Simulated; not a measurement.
Level of theory: DFT PBE, scalar-relativistic, plane waves, PAW. Settings: cutoff 420 eV, Γ-centred meshes spaced at most about 0.3 Å⁻¹, and about 0.25 Å⁻¹ or finer for metals (2π included), Gaussian smearing. Spin is collinear in cells that carry moments; the others ran without spin or lost their moments.

Temperature and zero-point effects are left out.

Two forms of Ba4Nb were relaxed alike.

A. (no moments)

```xyz
5
Lattice="-3.9853 3.9853 3.9853 3.9853 -3.9853 3.9853 3.9853 3.9853 -3.9853" Properties=species:S:1:pos:R:3 pbc="T T T"
Ba    1.5694    1.5694    1.5694
Ba   -2.4159    2.4159    2.4159
Ba    2.4159    2.4159   -2.4159
Ba    2.4159   -2.4159    2.4159
Nb    0.0000    0.0000    0.0000
```

B. (parallel moments up to 1.5 μB)

```xyz
5
Lattice="5.2890 -6.1908 0.0000 5.2890 6.1908 0.0000 0.0000 0.0000 4.0899" Properties=species:S:1:pos:R:3 pbc="T T T"
Ba    5.2890   -3.5774    2.0450
Ba    5.2890    3.5774    2.0450
Ba    3.1251    0.0000    0.0000
Ba    7.4530    0.0000    0.0000
Nb    0.0000    0.0000    0.0000
```

Problem. Which form is favoured at zero pressure, and by what margin per atom?

Solution. B is lower, by 93 meV/atom. A has space group I-43m (No. 217), 50.6 Å³/atom and no gap on its mesh; B has space group Cmmm (No. 65), 53.6 Å³/atom and no gap. Counting all near atoms (those within 1.25 times the shortest distance at each site; a plus sign parts nearer from farther groups; a slash parts the counts of unlike sites), A has Ba 1, Nb 4 and B has Ba 1/2+2, Nb 6. Their magnetic states differ too, which can make part of the margin. The lower one is the more open, so pressure narrows the difference. Even the lower one lies +0.64 eV/atom against the reference forms of the elements (uncorrected), so neither is stable at this level. In A, Ba is surrounded by 1 Nb at 2.72 Å, 6 Ba at 4.16 Å, 1 Nb at 4.18 Å and 3 Ba at 4.44 Å; Nb has 4 Ba at 2.72 Å. In B, Ba on a site of symmetry m2m is surrounded by 2 Nb at 3.32 Å, 2 Ba at 4.09 Å and 8 Ba at 4.56–4.65 Å; around Ba on a site of symmetry 2mm lie 1 Nb at 3.13 Å and 11 Ba at 4.09–4.65 Å; around Nb lie 2 Ba at 3.13 Å, 4 Ba at 3.32 Å and 2 Nb at 4.09 Å. Both come from invented guesses. The lowest form computed isn't among them: it has space group I4/mmm (No. 139), 50.7 Å³/atom and lies 29 meV/atom below the best shown.

Another magnetic order may lie lower. Cells relaxed within their symmetry can be saddle points. Some types were kept out of the candidates beforehand, so the set may lack a known form.
